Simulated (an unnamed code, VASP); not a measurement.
**TaS2 in VASP and in the unnamed code**

Contents of INCAR:

```
SYSTEM = TaS2
PREC = Accurate ; ENCUT = 520
EDIFF = 1E-7 ; ISMEAR = 0
SIGMA = 0.1 ; LREAL = .False.
LASPH = .True. ; NELM = 80
ALGO = Fast ; ISIF = 2
LWAVE = .False. ; LCHARG = .False.
LDIPOL = .True. ; IDIPOL = 3
DIPOL = 0.5 0.5 0.255 ; GGA = PE
IVDW = 12 ; NBANDS = 18
```

KPOINTS

```
regular mesh
0
Gamma
  12 12 1
  0 0 0
```

Contents of POSCAR:

```
TaS2
1.0
    3.3438573964      0.0000000000      0.0000000000
   -1.6719286982      2.8958654519      0.0000000000
    0.0000000000      0.0000000000     23.6691223278
Ta S
1 2
Direct
    0.0000000000      0.0000000000      0.2552811422
    0.3333333333      0.6666666667      0.3204411663
    0.6666666667      0.3333333333      0.1901211180
```

Input for the unnamed code:

```yaml
crystal:
  lattice:
    - [3.3438573964, 0.0, 0.0]
    - [-1.6719286982, 2.8958654519, 0.0]
    - [0.0, 0.0, 23.6691223278]
  atoms:
    - { symbol: Ta, position: [0.0, 0.0, 0.2552811422] }
    - { symbol: S, position: [0.3333333333, 0.6666666667, 0.3204411663] }
    - { symbol: S, position: [0.6666666667, 0.3333333333, 0.190121118] }
basis:
  ecutwfc: 420
kpoints:
  mp_grid: { grid: [12, 12, 1] }
hamiltonian:
  xc: pbe
  dispersion: d3bj
scf:
  occupations: { method: gaussian, width: 0.1 }
output:
  forces: true
  eigenvalues: true
efield:
  axis: 3
  dipole_correction: true
  ramp_width: 0.04
```

Alike in both runs: task single point; functional PBE; dispersion D3(BJ); k mesh 12 × 12 × 1; occupations gaussian, width 0.1 eV; no spin polarisation.

|  | VASP | unnamed code |
| --- | --- | --- |
| version | VASP 6.6.1 | unnamed code |
| potentials or method | VASP PAW PBE potentials, release 64 (Ta_pv, S) | scalar-relativistic, plane waves, PAW |
| plane-wave cutoff (eV) | 520 | 420 |
| valence electrons in the cell | 23 | 25 |

The unnamed code gave:

| Property | Result |
| --- | --- |
| gap on the k mesh at the Fermi level (eV) | none |
| rms of the force components (eV/Å) | 0.009 |
| work function, face that differs most (eV) | 5.02 |

Q: What did VASP give for the same quantities?

A: gap on the k mesh at the Fermi level (eV): none; rms of the force components (eV/Å): 0.006; work function, face that differs most (eV): 4.92.

Atom by atom the forces differ by 0.003 eV/Å (rms over components). A gap of «none» marks a metal or a gap that the smearing closes. The two sets of potentials don't hold the same shells in valence.

Spin-orbit coupling is left out, which matters for the levels of Ta.
